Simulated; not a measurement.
Theory: DFT PBE, scalar-relativistic, plane waves, PAW. Cutoff 420 eV, Γ-centred meshes of about 0.25 Å⁻¹ or finer for metals and 0.3 Å⁻¹ for insulators (2π included), Gaussian smearing. No spin polarisation.

These are static total energies at zero pressure.

Two forms of Na2Ta2AlSi were relaxed alike.

A.

Space group P4mm (No. 99). a = 3.635 Å, b = 3.635 Å, c = 8.379 Å, α = 90.00°, β = 90.00°, γ = 90.00°
```tsv
atom	site	symmetry	x	y	z
Na	2c	2mm.	0.5000	0.0000	0.9913
Ta	1b	4mm	0.5000	0.5000	0.6062
Ta	1a	4mm	0.0000	0.0000	0.4103
Al	1b	4mm	0.5000	0.5000	0.2846
Si	1a	4mm	0.0000	0.0000	0.7163
```

B.

Space group P-3m1 (No. 164). a = 4.486 Å, b = 4.486 Å, c = 6.965 Å, α = 90.00°, β = 90.00°, γ = 120.00°
| atom | site | symmetry | x | y | z |
| --- | --- | --- | --- | --- | --- |
| Na | 2d | 3m. | 0.3333 | 0.6667 | 0.8490 |
| Ta | 2d | 3m. | 0.3333 | 0.6667 | 0.4069 |
| Al | 1a | -3m. | 0.0000 | 0.0000 | 0.0000 |
| Si | 1b | -3m. | 0.0000 | 0.0000 | 0.5000 |

Problem. Which form is favoured at zero pressure, and by what margin per atom?

Solution. A is lower, by 0.37 eV/atom. A has space group P4mm (No. 99), 18.5 Å³/atom and no gap on its mesh; B has space group P-3m1 (No. 164), 20.2 Å³/atom and no gap. Counting Al, Na or Ta atoms around Si (for each partner element, those within 1.25 times its shortest distance or 1.15 times the sum of covalent radii, where it is the nearest in units of that sum or under 1.3; a plus sign parts groups by distance over the sum of covalent radii), A has Si 9 and B has Si 6+6. The denser one is the lower, and pressure would at first widen the difference. Even the lower one lies +0.20 eV/atom against the reference forms of the elements (uncorrected), so neither is stable at this level. In A, around Na lie 4 Na at 2.57 Å, 2 Si at 2.93 Å, 2 Al at 3.06 Å and 4 Na at 3.64 Å; around Ta on its first site lie 1 Al at 2.69 Å, 4 Si at 2.73 Å, 4 Ta at 3.05 Å and 4 Ta at 3.64 Å; Al has 5 Ta at 2.69–2.78 Å and 4 Na at 3.06 Å; Si has 1 Ta at 2.56 Å, 4 Ta at 2.73 Å and 4 Na at 2.93 Å; 1 more site not described. In B, Na has 3 Al at 2.80 Å, 4 Ta at 3.08–3.14 Å and 3 Na at 3.34 Å; Ta is surrounded by 3 Si at 2.67 Å, 3 Ta at 2.90 Å and 4 Na at 3.08–3.14 Å; around Al lie 6 Na at 2.80 Å; around Si lie 6 Ta at 2.67 Å, 2 Al at 3.48 Å and 6 Na at 3.55 Å. Both come from trial cells of a structure search, whose lowest cell (P4mm, 22.3 Å³/atom) lies 247 meV/atom below the lower of the two.

These runs have no spin–orbit coupling, which can matter for Ta. A has imaginary phonons (to 39i cm⁻¹ on its k mesh, which matters in a metal), so it may be a saddle point. A kick in its own cell came back all the same. Other cells relaxed within their symmetry can be saddle points. Some structure types and database cells were kept out of the candidates from the start, so a known form may be missing.

Wall times, where recorded: PBE cell relaxation (3 runs, 6 atoms), 57 s to 2.2 min each on 1 to 4 threads; PBE phonon run, 5 min on 3 threads. They ran on Arm Neoverse V2. Launch command of the longest: `dft run input.yaml --threads 3 --pin off --max-ram 7680MiB --backend cpu --events-out ev --progress --plain --runs-dir out`. This isn't a like-for-like benchmark. The hosts were shared, so the times are rough. The program was a development build.
